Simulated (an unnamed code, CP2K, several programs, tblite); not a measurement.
Energy against volume for SrMg2P2, CaAl2Si2 type, at fixed shape and fractional coordinates, computed by several methods (PBE and r2SCAN, where shown, with plane waves in the unnamed code); the cell shown is that of r2SCAN. With free coordinates or axes held, a curve is too stiff, and on another method's shape its minimum isn't the method's own volume. It is trigonal, P-3m1 (No. 164); a = 4.298 Å, c = 7.254 Å in the conventional setting, 23.21 Å³ an atom. Sr is surrounded by 6 P at 3.14 Å; Mg is surrounded by 4 P at 2.60–2.63 Å; P is surrounded by 4 Mg at 2.60–2.63 Å and 3 Sr at 3.14 Å. These are computed values for a spin-unpolarised cell that may be hypothetical; none is a measurement. Energies count from each curve's lowest point; fits are third-order Birch-Murnaghan.

Space group P-3m1 (No. 164). a = 4.298 Å, b = 4.298 Å, c = 7.254 Å, α = 90.00°, β = 90.00°, γ = 120.00°
```
atom  site  symmetry       x       y       z
  Sr    1a      -3m.  0.0000  0.0000  0.0000
  Mg    2d       3m.  0.3333  0.6667  0.6287
   P    2d       3m.  0.3333  0.6667  0.2656
```

light PBE (260 eV, its own mesh), on the shape of the cell shown:
```csv
V (Å³/atom),E (meV/atom)
21.357,37.09
22.285,9.69
23.214,0.00
24.142,1.16
25.071,16.89
25.999,40.39
```
The points scatter about a smooth fit, as a low cutoff and a light mesh can make them, so no fit is quoted.

GFN2-xTB (tblite), on the shape of the cell shown, as a cluster of 90 atoms at the zone centre:

| V (Å³/atom) | E (meV/atom) |
| --- | --- |
| 20.428 | 71.94 |
| 21.821 | 43.75 |
| 23.214 | 0.00 |
| 24.607 | 9.37 |
| 25.999 | 29.34 |

The points scatter about a smooth fit, so no fit is quoted.

PBE/DZVP (CP2K), on the shape of the cell shown:
```
V (Å³/atom)  E (meV/atom)
     20.428        107.69
     21.821         32.66
     23.214          0.50
     24.607          0.00
     25.999         22.94
```
V₀ = 23.92 Å³ an atom and B₀ = 53 GPa.

Question: r2SCAN, on the shape of its own relaxed cell, gives
```csv
V (Å³/atom),E (meV/atom)
21.821,17.52
22.517,4.19
23.214,0.00
23.910,3.67
24.607,14.10
```
What equilibrium volume and bulk modulus follow?

Answer: V₀ = 23.22 Å³ an atom and B₀ = 60 GPa.

PBE/SZV (CP2K), on the shape of the cell shown:
```tsv
V (Å³/atom)	E (meV/atom)
20.428	244.62
21.821	127.41
23.214	55.27
24.607	15.77
25.999	0.00
```
The lowest point is an end point, so the minimum isn't bracketed.

Wall times, where recorded: PBE single point in the unnamed code (6 runs, 5 atoms), 0.81 to 1.1 s each on 2 threads; r2SCAN single point in the unnamed code (5 runs, 5 atoms), 6.2 to 6.6 s each on 2 threads. They ran on Arm Neoverse V1. The hosts were shared, and the unnamed code was a development build.
